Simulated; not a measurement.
These are results of DFT PBE, scalar-relativistic, plane waves, PAW, not measurements. The screen uses 420 eV, coarse Γ-centred meshes (up to 0.6 Å⁻¹ on the start cell), Gaussian smearing of 0.2 eV, tolerances of 0.08 eV/Å and 0.8 GPa and 16 steps at most, with the symmetry of each start kept. No spin polarisation. Energies are free energies per atom, good to about 0.1 eV/atom between metallic cells, end volumes are rough, and groups of ends are read at 0.1 Å.

Two trial cells of SiB3, not yet relaxed:

Cell 1.

```cif
data_structure
_symmetry_space_group_name_H-M 'P6_3/mmc'
_symmetry_Int_Tables_number 194
_cell_length_a 2.4997
_cell_length_b 2.4997
_cell_length_c 12.0274
_cell_angle_alpha 90.000
_cell_angle_beta 90.000
_cell_angle_gamma 120.000
_cell_volume 65.08
loop_
_atom_site_label
_atom_site_type_symbol
_atom_site_symmetry_multiplicity
_atom_site_Wyckoff_symbol
_atom_site_fract_x
_atom_site_fract_y
_atom_site_fract_z
_atom_site_occupancy
Si1 Si 2 a 0.00000 0.00000 0.00000 1
B1 B 4 f 0.33333 0.66667 0.08889 1
B2 B 2 d 0.33333 0.66667 0.75000 1
```

Cell 2.

```cif
data_structure
_symmetry_space_group_name_H-M 'R3m:H'
_symmetry_Int_Tables_number 160
_cell_length_a 3.0455
_cell_length_b 3.0455
_cell_length_c 16.4364
_cell_angle_alpha 90.000
_cell_angle_beta 90.000
_cell_angle_gamma 120.000
_cell_volume 132.02
loop_
_atom_site_label
_atom_site_type_symbol
_atom_site_symmetry_multiplicity
_atom_site_Wyckoff_symbol
_atom_site_fract_x
_atom_site_fract_y
_atom_site_fract_z
_atom_site_occupancy
Si1 Si 3 a 0.33333 0.66667 0.28310 1
B1 B 3 a 0.00000 0.00000 0.11554 1
B2 B 3 a 0.66667 0.33333 0.21971 1
B3 B 3 a 0.33333 0.66667 0.04833 1
```

**Question.** Which is lower as given, and which after relaxing?

**Answer.** As given, cell 2 is lower by 1.32 eV/atom. Relaxed, cell 1 is lower by 0.29 eV/atom, so the order turns round. Cell 1 goes from P6_3/mmc at 8.1 Å³/atom to P6_3/mmc at 8.1 Å³/atom and gains 2.28 eV/atom. Cell 2 goes from R3m at 11.0 Å³/atom to R-3m at 8.2 Å³/atom and gains 0.67 eV/atom. The closest pair in cell 1 goes from Si–B at 1.80 Å to B–B at 1.64 Å. The closest pair in cell 2 goes from Si–B at 2.04 Å to B–B at 1.83 Å. At the end: counting B atoms around Si (those within 1.25 times the shortest such distance or 1.15 times the sum of covalent radii), cell 1 and cell 2 both have Si 6. Cell 1 and cell 2 both hold B–B nets.

Timing: of two of the runs behind this (PBE cell relaxation; inputs of 4 to 8 atoms), the shorter took 9.1 s of wall time and the longer 11 s, on one thread of AMD EPYC 9R45 (Zen 5). Launch command: `dft run input.yaml --threads 1 --pin off --max-ram 2560MiB --backend cpu --events-out ev --progress --plain --runs-dir out`. The hosts were shared with other jobs. The program was a development build.
